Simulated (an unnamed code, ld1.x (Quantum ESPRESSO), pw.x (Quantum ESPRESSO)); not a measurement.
# K (Z = 19): does the PAW potential hold in the solid?

* Element: potassium (K)
* Generator: ld1.x (Quantum ESPRESSO) 7.5
* Type: PAW
* Functional: PBE
* Relativity: scalar-relativistic
* Frozen core: [Ne]
* Valence charge: 9
* Reference configuration: 3s2 3p6 3d1 4s0 4p0
* Partial waves: 3s (bound): rcut 2.05, rcutus 2.40 bohr; 4s (bound, empty): rcut 2.05, rcutus 2.40 bohr; 3p (bound): rcut 2.00, rcutus 2.10 bohr; 4p (bound, empty): rcut 2.00, rcutus 2.10 bohr; 3d (bound): rcut 3.90, rcutus 4.25 bohr; 3d channel at 3.15 Ry: rcut 3.90, rcutus 4.25 bohr
* Local potential: all-electron potential smoothed inside 2.10 bohr (lloc = -1)
* Core correction: a·sin(br)/r model core, default radius (core density twice the valence density)
* Augmentation charge: PSQ, inside the norm-conserving radii

Crystal test: bcc K in pw.x 7.5, no spin, 9³ k-points, Fermi–Dirac smearing 0.01 Ry, cutoffs 40/320 Ry. The lattice is a test structure that the element need not adopt, and mesh and smearing are coarse.

pw.x input:

```
&control
  calculation='scf', prefix='x', pseudo_dir='./', outdir='./tmp', tstress=.true., disk_io='none'
/
&system
  ibrav=0, nat=1, ntyp=1, ecutwfc=40, ecutrho=320, nbnd=12,
  occupations='smearing', smearing='fd', degauss=0.01
/
&electrons
  conv_thr=1e-09, mixing_beta=0.4, electron_maxstep=70
/
ATOMIC_SPECIES
K 1.0 K.UPF
CELL_PARAMETERS angstrom
  -2.64853366 2.64853366 2.64853366
  2.64853366 -2.64853366 2.64853366
  2.64853366 2.64853366 -2.64853366
ATOMIC_POSITIONS crystal
K 0.0000 0.0000 0.0000
K_POINTS automatic
9 9 9 0 0 0
```

```bash
pw.x < K.scf.in > K.scf.out
```

Q: How does the run end?

A: Failed (cdiaghg: S matrix not positive definite). The atomic test gives a lowest overlap eigenvalue of -0.04 in the s channel. The ghost test of this file was not conclusive. Its overlap operator is not positive definite. The log shows:

```
Message from routine setup:
     using ibrav=0 with symmetry is DISCOURAGED, use correct ibrav instead
     lattice parameter (alat)  =       8.6689  a.u.
     unit-cell volume          =     501.5025 (a.u.)^3
     number of electrons       =         9.00
     number of Kohn-Sham states=           12
     kinetic-energy cutoff     =      40.0000  Ry
     charge density cutoff     =     320.0000  Ry
     scf convergence threshold =      1.0E-09
     Exchange-correlation= SLA  PW   PBX  PBC
     number of k points=    35  Fermi-Dirac smearing, width (Ry)=  0.0100
     iteration #  1     ecut=    40.00 Ry     beta= 0.40
     total energy              =    -113.02015265 Ry
     estimated scf accuracy    <       0.10593873 Ry
     iteration #  2     ecut=    40.00 Ry     beta= 0.40
     total energy              =    -113.01527915 Ry
     estimated scf accuracy    <       0.01844812 Ry
     iteration #  3     ecut=    40.00 Ry     beta= 0.40
     total energy              =    -113.01991356 Ry
     estimated scf accuracy    <       0.00071741 Ry
     iteration #  4     ecut=    40.00 Ry     beta= 0.40
     Error in routine cdiaghg (41):
     S matrix not positive definite
```
